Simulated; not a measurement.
Input

```yaml
crystal:
  lattice:
    - [0.0, 3.1153108949, 3.1153108949]
    - [3.1153108949, 0.0, 3.1153108949]
    - [3.1153108949, 3.1153108949, 0.0]
  atoms:
    - { symbol: Li, position: [0.125, 0.125, 0.125] }
    - { symbol: Li, position: [0.875, 0.875, 0.875] }
hamiltonian:
  xc: blyp
  pseudopotentials:
    kind: paw
    paw:
      Li: "pseudopotentials/Li.paw"
basis:
  ecutwfc: 420
  fft_grid_basis: typed
kpoints:
  mp_grid: { grid: [10, 10, 10], shift: [0, 0, 0] }
magnetization:
  spin_polarized: false
scf:
  occupations: { method: fermi_dirac, width: 0.1 }
  lower_state_search: "off"
output:
  stress: true
```

Output

```
Engine: dft, aarch64-unknown-linux-gnu
Pseudopotentials: kind: paw
Pseudopotential: Li, paw, valence charge 3, recommended cutoff 420 eV (normal) 
Functional definition: BLYP
  parameter beta = 0.0042
  parameter a = 0.04918
  parameter b = 0.132
  parameter c = 0.2533
  parameter d = 0.349
  exchange = b88_x(beta = beta)
  correlation = lyp_c(a = a, b = b, c = c, d = d)
Crystal: 2 atoms, lattice volume = 60.469 Å³
Basis set: ecut = 420 eV, 1243 PW (Γ), exchange–correlation on 60×60×60 points (8 copies of the dense FFT grid, shifted against one another)
Bands: 7, of which v1, the nominal top of the filled ones, is band 3 counted from 1 (2 counted from 0)
Symmetry: 48 space group operations
Space group: Fd-3m (ITA 227), of the structure as read, at distance tolerance 3.9e-5 Å
k-points: 47 of 1000
Non-local potential: Li, projectors of the file, l = 0: 3, l = 1: 2, l = 2: 1
PAW form: soft (Blöchl's): semilocal exchange-correlation on the pseudo side does not see the compensation charge
PAW one-centre angular grid: Li, 110 points (default); XC on 96 Gauss nodes
Initial density: superposition of atomic densities (neutral atoms: chi_scale 0, normalization atom), corrected by the library's trained network
Initial wavefunctions: pseudopotential atomic-orbital guess
Functional: x = b88, c = lyp
SCF iter   1: F=—  HF=-408.900082 eV  |F-HF|=—  |Δ(HF+E_count)|=         —  Δρ=1.16e-3  dr2=1.02e-3  ethr=1.77e-3  ⟨swp⟩=4.5  Hψ=2351  notcnv=0
SCF iter   2: F=—  HF=-408.903674 eV  |F-HF|=—  |Δ(HF+E_count)|=   3.59e-3  Δρ=8.01e-4  dr2=5.74e-4  ethr=1.71e-5  ⟨swp⟩=2.0  Hψ=762  notcnv=0
SCF iter   3: F=—  HF=-408.906537 eV  |F-HF|=—  |Δ(HF+E_count)|=   2.86e-3  Δρ=2.04e-4  dr2=5.81e-5  ethr=9.56e-6  ⟨swp⟩=2.0  Hψ=564  notcnv=0
SCF iter   4: F=—  HF=-408.906675 eV  |F-HF|=—  |Δ(HF+E_count)|=   1.38e-4  Δρ=3.18e-5  dr2=4.71e-7  ethr=9.68e-7  ⟨swp⟩=2.0  Hψ=400  notcnv=0
iter 5 did not close the SCF: its close was put off for the readings that it lacked (scf_convergence_deferred on its scf_iter line)
SCF iter   5: F=-408.906682 eV  HF=-408.906682 eV  |F-HF|=5.34e-8  |Δ(HF+E_count)|=   6.89e-6  Δρ=4.01e-6  dr2=9.46e-9  ethr=7.85e-9  ⟨swp⟩=3.0  Hψ=492  notcnv=0
SCF iter   6: F=-408.906682 eV  HF=-408.906682 eV  |F-HF|=1.18e-9  |Δ(HF+E_count)|=   6.59e-8  Δρ=5.74e-7  dr2=3.78e-10  ethr=1.58e-10  ⟨swp⟩=1.7  Hψ=931  notcnv=0
SCF 1 converged in 6 iterations: F = -408.906682 eV  dr2 = 3.78e-10
SCF converged after 6 iterations
Free energy (F): -408.906682 eV
Harris-Foulkes:  -408.906682 eV  (|F-HF|=1.18e-9)
Internal energy: -408.872771 eV  (E = F + TS)
E sigma→0 (E₀):  -408.889726 eV
Entropy (-TS):   -0.033911 eV (-16.955 meV/atom)
Fermi energy:    0.380381 eV
--- Per-component energies (eV) ---
  E_band       = -193.195610
  E_kinetic    = 41.174060
  E_local      = -302.158023  (includes V_loc(G=0)·N_el)
  E_nonlocal   = -66.509173
  E_hartree    = 92.222850
  E_xc         = -18.322283
  E_vxc        = -23.693301  (∫ρ·V_xc dr)
  E_paw        = -43.234933  (= ΣΔE_a)
  E_vpaw       = -26.455030  (= ΣTr[D̂ρ^β])
  E_aug_tail   = 0.000022  (compensation charges beyond the density's cutoff)
  E_ewald      = -112.045292
  E_smearing   = -0.033911  (= −TS)
  E_closure    = -0.000000  (closes the sum)
  Σ components = -408.906682   (vs F -408.906682, Δ=0.00e0)
--- Stress (GPa, compression-positive) ---
       -0.206958       0.000000      -0.000000
        0.000000      -0.206958      -0.000000
        0.000000       0.000000      -0.206958
  P = ⅓ Tr σ = -0.2070 GPa (-2.070 kbar)
```

Timing: the BLYP equation of state behind this (2 atoms in its input) needed 0.77 s (wall time) on 2 threads of Arm Neoverse V1. The host was shared with other jobs. The program was a development build.
